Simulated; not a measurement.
**PtSb in the zincblende structure**

Computed with an electronic-structure code (plane waves, PAW, 420 eV cutoff): PBE, scalar-relativistic, no spin polarisation, 12×12×12 k-mesh, Gaussian smearing of 0.05 eV; PAW files: the program's generated set soft_2.

```
Pt Sb
1.0
     0.00000    3.00531    3.00531
     3.00531    0.00000    3.00531
     3.00531    3.00531    0.00000
Pt Sb
1 1
Direct
  0.00000 0.00000 0.00000
  0.25000 0.25000 0.25000
```

The start was a prototype's sites filled with these elements. The Crystallography Open Database lists the compound in space group P63/mmc, so this is a trial structure.

The cell has space group F-43m (read at 0.01 Å). In it the stress is 0.11, 0.11, 0.11, 0.00, 0.00, 0.00 GPa and the largest force component 0.000 eV/Å. Each change below starts from this cell, without further relaxation. Stress is in GPa, positive in compression, in the order xx, yy, zz, yz, xz, xy; energies are counted from the cell above and are free energies with the smearing's entropy, which match forces and stress in a metal.

What happens when atom 2 (Sb) is moved by 0.08 Å along z?

The energy changes by 28.4 meV per cell, and the force on it along the shift is -0.708 eV/Å (−F/u = 8.85 eV/Å²). Stress: 0.50, 0.50, 0.14, 0.00, 0.00, -2.83.
```tsv
atom	Fx (eV/Å)	Fy	Fz
Pt1	0.000	0.000	0.708
Sb2	0.000	0.000	-0.708
```
In a harmonic crystal the energy would rise by −½F·u = ½ × 8.85 × 0.08² eV = 28.3 meV, which matches.

What happens when atom 2 (Sb) is moved by 0.12 Å along x?

The energy changes by 63.8 meV per cell, and the force on it along the shift is -1.058 eV/Å (−F/u = 8.82 eV/Å²). Stress: 0.23, 0.95, 0.95, -4.32, 0.00, 0.00.
| atom | Fx (eV/Å) | Fy | Fz |
| --- | --- | --- | --- |
| Pt1 | 1.058 | 0.000 | 0.000 |
| Sb2 | -1.058 | 0.000 | 0.000 |
In a harmonic crystal the energy would rise by −½F·u = ½ × 8.82 × 0.12² eV = 63.5 meV, which matches.

What stress follows from an engineering strain of 1 % in yz, atoms carried along?

0.11, 0.13, 0.13, -0.46, 0.00, 0.00 GPa; the energy changes by 0.8 meV per cell.
| atom | Fx (eV/Å) | Fy | Fz |
| --- | --- | --- | --- |
| Pt1 | 0.117 | 0.000 | 0.000 |
| Sb2 | -0.117 | 0.000 | 0.000 |
The change of the stress over the strain gives a clamped-atom stiffness of about 46 GPa for this component.

What stress follows from an engineering strain of -2 % in xx, atoms carried along?

1.84, 1.99, 1.99, 0.00, 0.00, 0.00 GPa; the energy changes by 6.6 meV per cell.
The stress across the strain changes more than along it (C12 over C11 with clamped atoms), which a stable cubic crystal can't show: the cell is unstable or the mesh too coarse.
The change of the stress over the strain gives a clamped-atom stiffness of about 86 GPa for this component, a secant value that lies under the elastic constant in tension and over it in compression, by several per cent for each per cent of strain.
In a harmonic crystal the energy would rise by V(½Cε² − σ₀ε), with σ₀ the stress of the unstrained cell, = 6.6 meV, which matches.

All atoms and the cell are disturbed at random:
```xyz
2
Lattice="0.0105 2.9877 3.0086 3.0605 -0.0154 3.0345 3.0100 2.9632 0.0350" Properties=species:S:1:pos:R:3 pbc="T T T"
Pt   -0.0482    0.0715   -0.0186
Sb    1.5685    1.4124    1.5381
```
Give the energy change, the stress and the forces.

113.7 meV per cell; stress 1.02, 0.49, 1.32, -3.77, 4.36, -1.51 GPa.
```
atom  Fx (eV/Å)      Fy      Fz
 Pt1      1.007  -1.091   0.522
 Sb2     -1.007   1.091  -0.522
```

All atoms and the cell are disturbed at random:
```xyz
2
Lattice="-0.0366 3.0689 3.0076 2.9583 0.0016 2.9695 2.9712 3.0436 -0.0112" Properties=species:S:1:pos:R:3 pbc="T T T"
Pt    0.1310   -0.0216   -0.0730
Sb    1.3422    1.5501    1.5644
```
Give the energy change, the stress and the forces.

382.8 meV per cell; stress 1.05, 4.56, 3.35, 9.71, -3.16, -5.71 GPa.
```tsv
atom	Fx (eV/Å)	Fy	Fz
Pt1	-2.296	1.253	1.543
Sb2	2.296	-1.253	-1.543
```

No spin–orbit coupling, a notable omission for heavy elements. The cell is a metal with an odd number of electrons, and spin polarisation wasn't tried.

Time and hardware: 7 timed runs behind this (PBE single point; inputs of 2 atoms) took 8.3 to 45 s of wall time each (median 20 s), on 2 threads of Arm Neoverse V1. Launch command: `dft run input.yaml --threads 2 --pin off --max-ram 2662MiB --backend cpu --events-out ev --progress --plain --runs-dir out`. The hosts were shared, and the program was a development build.
